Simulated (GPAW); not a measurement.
Wanted: a Python script for a GPAW 26.7.0 run.

```
Task                           : single point from a typed occupation
Functional                     : PBE
Potentials or basis            : GPAW PAW data sets (gpaw-data 1.2.1)
Cutoff                         : 600 eV
Basis                          : pw
k mesh                         : 6 × 6 × 6
Occupations                    : gaussian, width 0.05 eV
Spin                           : collinear spin, ferromagnetic start
Starting moments               : [6.0, 0.0] μB
Hubbard terms                  : Tb f U = 1.5 eV
Maxiter                        : 120
start of the occupation matrix : atoms
```

The structure of TbN lies in TbN.xyz:

```xyz
2
Lattice="2.9755789500 0.0000000000 0.0000000000 0.0000000000 2.9755789500 0.0000000000 0.0000000000 0.0000000000 2.9755789500" Properties=species:S:1:pos:R:3 pbc="T T T"
Tb     0.0000000000      0.0000000000      0.0000000000
N      1.4877894750      1.4877894750      1.4877894750
```

The cell comes from a database or a generator and needn't be the stable form of this composition.

One way to write it, as run:

run.py

```python
import numpy as np
from ase.io import read
from gpaw import PW
from gpaw.dft import DFT
from gpaw.hubbard import aoom

atoms = read('TbN.xyz')
atoms.set_initial_magnetic_moments([6.0, 0.0])

dft = DFT(atoms,
          mode=PW(600),
          xc='PBE',
          kpts={'size': (6, 6, 6), 'gamma': True},
          occupations={'name': 'methfessel-paxton', 'order': 0, 'width': 0.05},
          setups={'Tb': ':f,1.5'},
          nbands=28,
          convergence={'density': 1e-05, 'energy': 1e-05},
          maxiter=120,
          txt='gpaw.txt')
print(f'Energy: {dft.calculate_energy():.6f} eV')
print('Forces (eV/A):')
print(dft.calculate_forces().round(4))
print('Stress (eV/A^3):', dft.calculate_stress().round(6))
print('Moments:', dft.magmoms()[1][:, 2].round(3))
dft.write_converged()
dft.write_gpw_file('gs.gpw')
for a, l in {0: 3}.items():
    setup = dft.setups[a]
    for s, D_ii in enumerate(dft.density.D_asii[a]):
        n_mm = aoom(D_ii, l, setup.l_j, setup.n_j, setup.N0_q)[0]
        print(f'atom {a} spin {s} trace {n_mm.trace():.4f} eigenvalues', *np.linalg.eigvalsh(n_mm).round(3))
        np.savetxt(f'occupation-{a}-{s}.dat', n_mm, fmt='%8.4f')
```

Potentials or basis: GPAW PAW data sets (gpaw-data 1.2.1), pw.

The run is started by

```sh
$ OMP_NUM_THREADS=1 python run.py
```

It gave:

```
Pressure               : -2.6 GPa
Band gap on the k mesh : none (metal or under the smearing width)
Net moment             : 6.10 μB per cell
Site moments           : Tb +5.90; N +0.06 μB
```

Caveat: the cutoff is short for stress and forces, so pressures can be off by a GPa or more; one-centre terms of the f shell are cut off; the magnetic or orbital state may not be the lowest; spin-orbit coupling is left out, which moves the levels of the heavy elements.

It took 34 s on 1 thread of Arm Neoverse V1 (shared host), peak memory 0.17 GiB.
